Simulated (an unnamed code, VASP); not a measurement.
# Co: VASP beside the unnamed code

Contents of INCAR:

```
SYSTEM = Co
ALGO     = Normal         ! electronic algorithm
EDIFF    = 1E-6           ! SCF threshold, eV
ENCUT    = 520            ! plane-wave cutoff, eV
GGA      = PE             ! functional
ISIF     = 2              ! what is computed and relaxed
ISMEAR   = -1             ! smearing method
LASPH    = .True.         ! aspherical terms in the spheres
LCHARG   = .False.        ! write CHGCAR
LREAL    = .False.        ! projectors in reciprocal space
LWAVE    = .False.        ! write WAVECAR
NBANDS   = 16             ! bands
NELM     = 60             ! most SCF steps
PREC     = Accurate       ! precision mode
SIGMA    = 0.1            ! smearing width, eV
```

Contents of KPOINTS:

```
k-points
0
Gamma
  24 24 13
  0 0 0
```

Contents of POSCAR:

```
Co
1.0
    2.3910064264      0.0000000000      0.0000000000
   -1.1955032132      2.0706723059      0.0000000000
    0.0000000000      0.0000000000      3.8521233274
Co
2
Direct
    0.3333333333      0.6666666667      0.2500000000
    0.6666666667      0.3333333333      0.7500000000
```

Input for the unnamed code:

```yaml
crystal:
  lattice:
    - [2.3910064264, 0.0, 0.0]
    - [-1.1955032132, 2.0706723059, 0.0]
    - [0.0, 0.0, 3.8521233274]
  atoms:
    - { symbol: Co, position: [0.3333333333, 0.6666666667, 0.25] }
    - { symbol: Co, position: [0.6666666667, 0.3333333333, 0.75] }
hamiltonian:
  xc: pbe
  pseudopotentials:
    kind: paw
    paw:
      Co: "pseudopotentials/Co.paw"
basis:
  ecutwfc: 420
  fft_grid_basis: typed
kpoints:
  mp_grid: { grid: [24, 24, 13], shift: [0, 0, 0] }
magnetization:
  spin_polarized: false
scf:
  occupations: { method: fermi_dirac, width: 0.1 }
output:
  stress: true
```

Alike in both runs: task single point; functional PBE; k mesh 24 × 24 × 13; occupations fermi-dirac, width 0.1 eV; no spin polarisation.

```csv
,VASP,unnamed code
version,VASP 6.6.1,unnamed code
potentials or method,"VASP PAW PBE potentials, release 64 (Co)","plane waves (420 eV) with PAW, scalar-relativistic"
plane-wave cutoff (eV),520,420
valence electrons in the cell,18,34
```

VASP gave:

- pressure (GPa): 24.4
- largest component of the traceless stress (GPa): 0.32

Q: Estimate the unnamed code's values.

A: Pressure (GPa): 25.3; largest component of the traceless stress (GPa): 0.40.

The functional is the same, so the differences come from potentials, cutoffs and numerics. The two sets of potentials don't hold the same shells in valence.

Caveats: so large a pressure means that the cell lies far from this level's equilibrium, or that cutoff or potentials fall short (VASP); the run has no spin polarisation. Spin polarisation is off, so any magnetic state and its effect on volume and gap are missing.
